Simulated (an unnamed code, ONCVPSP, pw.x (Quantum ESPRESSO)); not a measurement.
## Equation-of-state test of one ONCV potential (magnesium (Mg))

Mg (Z = 12), optimised norm-conserving Vanderbilt (ONCV), made with ONCVPSP 4.0.1.1 (patched build) (PBEsol, scalar-relativistic). Core [Ne], reference 3s2. Waves: 3s: rc 2.10 bohr, ncon 4, nbas 8, qcut 3 1/bohr, 2 projectors, debl 2.9 Ha; p scattering state at 0.02 Ha: rc 2.25 bohr, ncon 4, nbas 7, qcut 3.2 1/bohr, 3 projectors, debl 3 Ha. Local part: polynomial inside 1.90 bohr (lpopt 2, dvloc0 1 Ha). Core correction: none.

Atomic tests: cutoffs needed: 3.6 Ha and 7.0 Ha (the cutoffs (Ha) at which the residual kinetic energy of the hardest occupied pseudo-wave falls to 1 and 0.1 mHa per electron) The cutoffs count occupied waves only; projector 3 of the p channel, the hardest unoccupied one, needs 51 Ha at the loose tolerance.; ghost test: no bound ghost flagged; GHOST(+) flags only above 600 eV; configuration tests: 1 of 4 tests not solved or not reliable.

Crystal test: fcc Mg in pw.x 7.5, no spin, 13³ k-points, Fermi–Dirac smearing 0.01 Ry, cutoffs 35/140 Ry. The reference is all-electron LAPW (unnamed code) with the same functional, mesh and smearing; V0 and B0 come from Birch–Murnaghan fits to the pressures at five volumes. Errors are pseudo minus all-electron; Δ is the rms difference of the E(V) curves that follow from these fits, minima aligned, over ±6 % about the mean V0. Mesh and smearing are coarse, so the numbers serve the comparison and aren't converged zero-temperature values; the lattice is a test structure that the element need not adopt.

| V (Å³/atom) | P all-electron (GPa) | P pseudo (GPa) |
| --- | --- | --- |
| 21.593 | 2.02 | 3.55 |
| 22.161 | 0.93 | 2.37 |
| 22.729 | -0.03 | 1.32 |
| 23.297 | -0.89 | 0.39 |
| 23.865 | -1.64 | -0.43 |

All-electron: a0 = 4.495 Å (V0 = 22.71 Å³/atom), B0 = 36.4 GPa.

Pseudopotential: mean pressure error (GPa): +1.36; a0 (Å): 4.551; a0 error (%): +1.24; B0 error (%): -5.7; Δ (meV/atom): 6.6. This is a poor potential for the solid. Atomic configuration tests: 1 of 4 tests not solved or not reliable.

Q: At the middle volume, how do free energy and pressure move when the wave cutoff is lowered (ecutrho kept at four times it)?

A:

| cutoff (Ry) | shift of F (meV/atom) | shift of P (GPa) |
| --- | --- | --- |
| 16 | +2.5 | -0.01 |
| 21 | +1.0 | +0.01 |
| 28 | +0.5 | +0.01 |

The run at the middle volume (84 k-points, 5 iterations) took about 6.3 s on one core of a shared host (Neoverse-N1, 64 threads, 124 GiB, load 58).
